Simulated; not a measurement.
Level of theory: DFT PBE, scalar-relativistic, plane waves, PAW. All cells share a 420 eV cutoff and Γ-centred k meshes spaced at most about 0.3 Å⁻¹ (about 0.25 or finer for metals, 2π included). No spin polarisation.

Temperature and zero-point effects are left out.

Two relaxed structures of Be2ZnTe2Se:

A.

```xyz
6
Lattice="3.7488 0.0000 0.0000 0.0000 3.7488 0.0000 0.0000 0.0000 11.4873" Properties=species:S:1:pos:R:3 pbc="T T T"
Be    1.8744    0.0000    0.2026
Be    0.0000    1.8744    0.2026
Zn    0.0000    0.0000    5.3135
Te    1.8744    1.8744   10.1078
Te    0.0000    0.0000    1.7811
Se    1.8744    1.8744    5.3671
```

B.

```xyz
6
Lattice="3.5977 0.0000 0.0000 0.0000 3.5977 0.0000 0.0000 0.0000 11.9378" Properties=species:S:1:pos:R:3 pbc="T T T"
Be    1.7989    0.0000    6.7811
Be    0.0000    1.7989    5.1567
Zn    1.7989    1.7989    0.0000
Te    1.7989    0.0000    4.3490
Te    0.0000    1.7989    7.5888
Se    0.0000    0.0000    0.0000
```

Question: Which would you expect to be lower, and how large is the difference?

Answer: A is lower, by 208 meV/atom. A has space group P4mm (No. 99), 26.9 Å³/atom and no gap on its mesh; B has space group P-4m2 (No. 115), 25.8 Å³/atom and no gap. Counting Se or Te atoms around Be and Zn (for each partner element, those within 1.25 times its shortest distance or 1.15 times the sum of covalent radii, where it is the nearest in units of that sum or under 1.3), A has Be 4, Zn 4 and B has Be 5, Zn 4. Both come from invented guesses.

No dispersion correction is applied, so the spacing and binding between layers, chains or molecules are poorly described (P4mm, P-4m2), and this can change margins and order among such cells. These runs have no spin–orbit coupling, which can matter for Te. The zero gap of P4mm may come from the functional, which often closes small gaps. Cells relaxed within their symmetry can be saddle points.
